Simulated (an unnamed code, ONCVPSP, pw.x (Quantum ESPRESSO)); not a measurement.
## What a changed setting does to a pw.x run (diamond Si)

Potential: optimised norm-conserving Vanderbilt (ONCV), ONCVPSP 4.0.1, PBE; core [Ne], reference 3s2 3p2; waves: 3s: rc 1.75 bohr, ncon 4, nbas 8, qcut 3.7 1/bohr, 2 projectors, debl 1.9 Ha; 3p: rc 2.35 bohr, ncon 4, nbas 7, qcut 3.7 1/bohr, 2 projectors, debl 2.9 Ha; d scattering state at 0.03 Ha: rc 2.55 bohr, ncon 3, nbas 6, qcut 3.2 1/bohr, 2 projectors, debl 2.7 Ha; local part: polynomial inside 1.15 bohr (lpopt 5, dvloc0 3 Ha); core correction: none.

The reference run (k-mesh 8³, cutoffs 100/400 Ry, Fermi–Dirac 0.01 Ry, mixing_beta 0.4, conv_thr 1e-9, no spin) gives -0.35 GPa at 20.463 Å³/atom, where all-electron LAPW gives -0.05 GPa. This run, with its own iteration cap, changes degauss to 0, a wrong or extreme entry chosen on purpose.

```
&control
  calculation='scf', prefix='x', pseudo_dir='./', outdir='./tmp', tstress=.true., disk_io='none'
/
&system
  ibrav=0, nat=2, ntyp=1, ecutwfc=100, ecutrho=400, nbnd=11,
  occupations='smearing', smearing='fd', degauss=0
/
&electrons
  conv_thr=1e-09, mixing_beta=0.4, electron_maxstep=70
/
ATOMIC_SPECIES
Si 1.0 Si.UPF
CELL_PARAMETERS angstrom
  0.00000000 2.73520428 2.73520428
  2.73520428 0.00000000 2.73520428
  2.73520428 2.73520428 0.00000000
ATOMIC_POSITIONS crystal
Si 0.0000 0.0000 0.0000
Si 0.2500 0.2500 0.2500
K_POINTS automatic
8 8 8 0 0 0
```

```bash
pw.x < Si.scf.in > Si.scf.out
```

**Question.** How does the run end?

**Answer.** It stops with "set_occupations: smearing requires a value for gaussian broadening (degauss)".

```
Error in routine  set_occupations (1):
      smearing requires a value for gaussian broadening (degauss)
```

The run took about 0.6 s on one core of a shared host (Intel(R) Xeon(R) Processor @ 2.60GHz, 24 threads, 31 GiB, load 12).

Quantum ESPRESSO was version 7.5.
